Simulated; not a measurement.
Theory: DFT PBE, scalar-relativistic, plane waves, PAW. Cutoff 420 eV, Γ-centred meshes of about 0.25 Å⁻¹ or finer for metals and 0.3 Å⁻¹ for insulators (2π included), Gaussian smearing. No spin polarisation.

Relaxed structures of Zr2BW5, with energies over the first row. Coordination counts W or Zr atoms around B (for each partner element, those within 1.25 times its shortest distance or 1.15 times the sum of covalent radii, where it is the nearest in units of that sum or under 1.3).

```json
{"#": "1", "form": "I4/mmm", "sites": "Zr 4e; B 2b; W 4e, 4e, 2a", "V (Å³/atom)": "16.6", "coordination": "B 6", "ΔE (meV/atom)": "0"}
{"#": "2", "form": "I4/mcm", "sites": "Zr 8h; B 4a; W 16k, 4b", "V (Å³/atom)": "17.1", "coordination": "B 8", "ΔE (meV/atom)": "456"}
```

A further structure, relaxed alike:

```xyz
8
Lattice="3.1479 0.0000 0.0000 -1.5739 2.7261 0.0000 0.0000 0.0000 15.7283" Properties=species:S:1:pos:R:3 pbc="T T T"
Zr    0.0000    1.8174    1.4869
Zr    1.5739    0.9087   14.2415
B     0.0000    0.0000    0.0000
W     0.0000    1.8174    9.9303
W     0.0000    0.0000    7.8642
W     1.5739    0.9087    5.7981
W     0.0000    0.0000    3.8591
W     0.0000    0.0000   11.8692
```

Question: Place it among the others.

Answer: It falls between rows 1 and 2, 425 meV/atom above row 1, with space group P-3m1 (No. 164) and 16.9 Å³/atom. Counting W or Zr atoms around B, this cell and row 1 both have B 6. Around Zr lie 3 B at 2.35 Å, 3 W at 2.99 Å, 6 Zr at 3.15 Å and 3 Zr at 3.49 Å; B has 6 Zr at 2.35 Å; around W on a site of symmetry 3m lie 6 W at 2.66–2.75 Å and 6 W at 3.15 Å; around W on a site of symmetry -3m lie 6 W at 2.75 Å and 6 W at 3.15 Å; 1 more site not described.

These runs have no spin–orbit coupling, which can matter for W. Trial moments fell under 0.15 μB along the way in I4/mmm, P-3m1 and I4/mcm; another start might hold them. With atoms moved at random, row 1 came back. Row 2 and the further cell had no clear such test and can be saddle points.

Wall-clock times with 8 to 16 atoms in the input, where recorded: PBE single point (3 runs), 6.1 to 44 s each; PBE cell relaxation (3 runs), 54 s to 6.2 min each. They ran on one thread of AMD EPYC 9R45 (Zen 5). Launch command: `dft run input.yaml --threads 1 --pin off --max-ram 2560MiB --backend cpu --events-out ev --progress --plain --runs-dir out`. The times give a sense of scale, and aren't a controlled comparison. The hosts were shared, so the times are rough. The program was a development build.
